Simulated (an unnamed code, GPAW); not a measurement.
# AlInAs₂ with PBE in single-zeta orbitals from a Python script

These are simulated results from GPAW 26.7.0, not measurements. The cell was built from a prototype and was relaxed with r2SCAN in plane waves (unnamed code). It may be hypothetical. All runs are without spin polarisation.

It is trigonal, R3m (No. 160); conventional cell a = 4.165 Å, c = 20.425 Å, 25.57 Å³ an atom. Al is surrounded by 4 As at 2.45–2.52 Å; In is surrounded by 4 As at 2.60–2.64 Å; As is surrounded by 3 Al at 2.52 Å and 1 In at 2.64 Å; As is surrounded by 1 Al at 2.45 Å and 3 In at 2.60 Å.

The basis is minimal: single zeta, one radial function for each shell that the log's basis lists. It describes the filled bands fairly and the empty ones poorly.

The script, run.py:

```python
import json
from ase import Atoms
from gpaw import GPAW, PW, FermiDirac

atoms = Atoms(['Al', 'In', 'As', 'As'],
              cell=[[2.082286, 1.202208, 6.808391], [-2.082286, 1.202208, 6.808391], [-0.0, -2.404417, 6.808391]],
              scaled_positions=[[1.000253, 0.000253, 0.000253], [0.49934, 0.49934, 0.49934], [0.369877, 0.369877, 0.369877], [0.88053, 0.88053, 0.88053]],
              pbc=True)
calc = GPAW(mode='lcao', basis='sz(dzp)', h=0.2, xc='PBE', kpts={'size': (6, 6, 6), 'gamma': True},
            occupations=FermiDirac(0.02), maxiter=100, legacy_gpaw=True, txt='gpaw.txt')
atoms.calc = calc
res = {'energy': atoms.get_potential_energy(force_consistent=True)}
res['electrons'] = calc.get_number_of_electrons()
res['k'] = calc.get_ibz_k_points().tolist()
res['levels'] = [calc.get_eigenvalues(kpt=i).tolist() for i in range(len(res['k']))]
points = [[0.0, 0.0, 0.0], [-0.5, -0.5, -0.5], [-0.5, -0.187453, -0.812547], [-0.187453, 0.187453, -0.5], [0.0, 0.0, -0.5], [0.0, 0.343727, -0.343727], [-0.343727, 0.0, -0.656273], [-0.5, 0.0, -0.5]]
bands = calc.fixed_density(kpts=points, symmetry='off', txt='bands.txt')
res['points'] = [bands.get_eigenvalues(kpt=i).tolist() for i in range(len(points))]
json.dump(res, open('results.json', 'w'))
print('free energy (eV):', round(res['energy'], 5))
```

Command: `python run.py`.

The log gpaw.txt, trimmed of paths, versions and times, then the last line on the terminal. An iter line gives the energy in eV and the logarithms of the changes of orbitals (plane waves alone) and density (c: converged):

```
___ ___ ___ _ _ _
 |   |   |_  | | | |

 | | | | | . | | | |

 |__ |  _|___|_____|  26.7.0
 |___|_|

Input parameters:
  basis: sz(dzp)
  h: 0.2
  kpts: {gamma: True,
         size: (6, 6, 6)}
  maxiter: 100
  mode: lcao
  occupations: {fixmagmom: False,
                name: fermi-dirac,
                width: 0.02}
  xc: PBE

System changes: positions, numbers, cell, pbc, initial_charges, initial_magmoms

Initialize ...

species:
  Al:
    name:    Aluminium
    Z:       13.0
    valence: 3
    core:    10
    charge:  0.0  # [|e|]
    compensation charges:
      type: gauss
      rc: 0.34  # [Å]
      lmax: 2
    cutoffs:
      filter: 1.91  # [Å]
      core: 2.36  # [Å]
    projectors
    | kind |    occ | energy [eV] | rcut [Å] |

    |------|--------|-------------|----------|

    |   3s |  2.000 |      -7.753 |    1.085 |

    |   3p |  1.000 |      -2.712 |    1.085 |

    |    s |        |      19.459 |    1.085 |

    |    p |        |      24.499 |    1.085 |

    |    d |        |       0.000 |    1.085 |

    LCAO basis set for Al:
      Name: sz(dzp)
      Number of radial functions: 2
      Number of spherical harmonics: 4
        l=0, rc=7.8750 Bohr: 3s-sz confined orbital
        l=1, rc=10.4219 Bohr: 3p-sz confined orbital
      Number of RI-basis functions 0

  In:
    name:    Indium
    Z:       49.0
    valence: 13
    core:    36
    charge:  0.0  # [|e|]
    compensation charges:
      type: gauss
      rc: 0.36  # [Å]
      lmax: 2
    cutoffs:
      filter: 2.09  # [Å]
      core: 2.48  # [Å]
    projectors
    | kind |    occ | energy [eV] | rcut [Å] |

    |------|--------|-------------|----------|

    |   5s |  2.000 |      -8.203 |    1.185 |

    |   5p |  1.000 |      -2.521 |    1.244 |

    |   4d | 10.000 |     -18.629 |    1.148 |

    |    s |        |      19.008 |    1.185 |

    |    p |        |      24.691 |    1.244 |

    |    d |        |       8.583 |    1.148 |

    LCAO basis set for In:
      Name: sz(dzp)
      Number of radial functions: 3
      Number of spherical harmonics: 9
        l=0, rc=7.7188 Bohr: 5s-sz confined orbital
        l=1, rc=10.7500 Bohr: 5p-sz confined orbital
        l=2, rc=4.4219 Bohr: 4d-sz confined orbital
      Number of RI-basis functions 0

  As:
    name:    Arsenic
    Z:       33.0
    valence: 5
    core:    28
    charge:  0.0  # [|e|]
    compensation charges:
      type: gauss
      rc: 0.33  # [Å]
      lmax: 2
    cutoffs:
      filter: 1.87  # [Å]
      core: 2.96  # [Å]
    projectors
    | kind |    occ | energy [eV] | rcut [Å] |

    |------|--------|-------------|----------|

    |   4s |  2.000 |     -14.487 |    1.058 |

    |   4p |  3.000 |      -5.196 |    1.058 |

    |    s |        |      12.725 |    1.058 |

    |    p |        |      22.016 |    1.058 |

    |    d |        |       0.000 |    1.058 |

    LCAO basis set for As:
      Name: sz(dzp)
      Number of radial functions: 2
      Number of spherical harmonics: 4
        l=0, rc=6.1250 Bohr: 4s-sz confined orbital
        l=1, rc=7.9531 Bohr: 4p-sz confined orbital
      Number of RI-basis functions 0

Reference energy: -289584.790125  # eV

Spin-paired calculation

Convergence criteria:
 Maximum [total energy] change in last 3 cyles: 0.0005 eV / valence electron
 Maximum integral of absolute [dens]ity change: 0.0001 electrons / valence electron
 Maximum integral of absolute [eigenst]ate change: 4e-08 eV^2 / valence electron
 Maximum number of scf [iter]ations: 100
 (Square brackets indicate name in SCF output, whereas a 'c' in
 the SCF output indicates the quantity has converged.)

Symmetries present (total): 2

  ( 1  0  0)  ( 0  1  0)
  ( 0  1  0)  ( 1  0  0)
  ( 0  0  1)  ( 0  0  1)

216 k-points: 6 x 6 x 6 Monkhorst-Pack grid + [1/12,1/12,1/12]
68 k-points in the irreducible part of the Brillouin zone
       k-points in crystal coordinates                weights
   0:     0.00000000    0.00000000    0.00000000          1/216
   1:     0.00000000    0.00000000    0.16666667          2/216
   2:     0.00000000    0.00000000    0.33333333          2/216
   3:     0.00000000    0.00000000    0.50000000          1/216
   4:     0.16666667   -0.16666667    0.00000000          2/216
   5:     0.16666667   -0.16666667    0.16666667          4/216
   6:     0.16666667   -0.16666667    0.33333333          4/216
   7:     0.16666667   -0.16666667    0.50000000          2/216
   8:     0.16666667    0.00000000   -0.33333333          4/216
   9:     0.16666667    0.00000000   -0.16666667          4/216
          ...
  67:     0.50000000    0.50000000    0.50000000          1/216

Wave functions: LCAO
  Diagonalizer: Serial LAPACK
  Atomic Correction: dense with blas
  Data-type: complex

Occupation numbers: Fermi-Dirac:
  width: 0.0200  # eV

Eigensolver
   LCAO using direct dense diagonalizer

Densities:
  Coarse grid: 16*16*16 grid
  Fine grid: 32*32*32 grid
  Total Charge: 0.000000

Density mixing:
  Method: separate
  Backend: msr1
  Linear mixing parameter: 0.05
  old densities: 10
  Width of damping distribution: 1.1
  Damping of long wavelength oscillations: 20

Hamiltonian:
  XC and Coulomb potentials evaluated on a 32*32*32 grid
  Using the PBE Exchange-Correlation functional
  Interpolation: tri-quintic (5. degree polynomial)
  Poisson solver: FastPoissonSolver using
    Stencil: 12*3+1=37 point O(h^6) finite-difference Laplacian
    FFT axes: [np.int64(0), np.int64(1), np.int64(2)]
    FST axes: []

XC parameters: PBE with 2 nearest neighbor stencil

Total number of cores used: 1

Number of atoms: 4
Number of atomic orbitals: 21
Number of bands in calculation: 20
Number of valence electrons: 26
Bands to converge: occupied
Positions:
   0 Al     2.082286    1.202208    6.813559    ( 0.0000,  0.0000,  0.0000)
   1 In    -0.000000   -0.000000   10.199106    ( 0.0000,  0.0000,  0.0000)
   2 As    -0.000000   -0.000000    7.554802    ( 0.0000,  0.0000,  0.0000)
   3 As    -0.000000   -0.000001   17.984978    ( 0.0000,  0.0000,  0.0000)

Unit cell:
           periodic     x           y           z      points  spacing
  1. axis:    yes    2.082286    1.202208    6.808391    16     0.2220
  2. axis:    yes   -2.082286    1.202208    6.808391    16     0.2220
  3. axis:    yes   -0.000000   -2.404417    6.808391    16     0.2220

  Lengths:   7.220485   7.220485   7.220485
  Angles:   33.522690  33.522690  33.522692

Effective grid spacing dv^(1/3) = 0.2923

iter:   1   -12.767563        c
iter:   2   -12.735412        c -1.14
iter:   3   -12.586407        c -1.17
iter:   4   -12.583309        c -1.98
iter:   5   -12.582851c       c -2.53
iter:   6   -12.582845c       c -3.51
iter:   7   -12.582845c       c -3.92
iter:   8   -12.582845c       c -4.66c

Converged after 8 iterations.

Energy contributions relative to reference atoms: (reference = -289584.790125)

Kinetic:        +62.320574
Potential:      -55.998254
External:        +0.000000
XC:             -20.985632
Entropy (-ST):   -0.000000
Local:           +2.080466
SIC:             +0.000000
--------------------------
Free energy:    -12.582845
Extrapolated:   -12.582845

Showing only first 2 kpts
 Kpt  Band  Eigenvalues  Occupancy
  0    11      4.66943    1.99996
  0    12      4.66967    1.99996
  0    13      5.09215    0.00007
  0    14      6.17319    0.00000

  1    11      3.99155    2.00000
  1    12      4.14959    2.00000
  1    13      6.69226    0.00000
  1    14      7.35151    0.00000

Fermi level: 4.88812

Gap: 0.422 eV
Transition (v -> c):
  (s=0, k=0, n=12, [0.00, 0.00, 0.00]) -> (s=0, k=0, n=13, [0.00, 0.00, 0.00])
No difference between direct/indirect transitions

free energy (eV): -12.58285
```

The gap in the log is over the mesh alone; results.json adds the listed points. PBE in single-zeta orbitals gives a gap of 0.42 eV. On the same cell, plane-wave PBE (unnamed code, 8×8×8 k points and the special points) gives a gap of 0.55 eV and r2SCAN a gap of 1.06 eV; on shared hosts these took about 16 and 44 core-seconds on the 4-atom cell. Semilocal gaps usually lie below measured ones.

Spin-orbit coupling is left out, which matters wherever the heavy atoms make up the band edges.
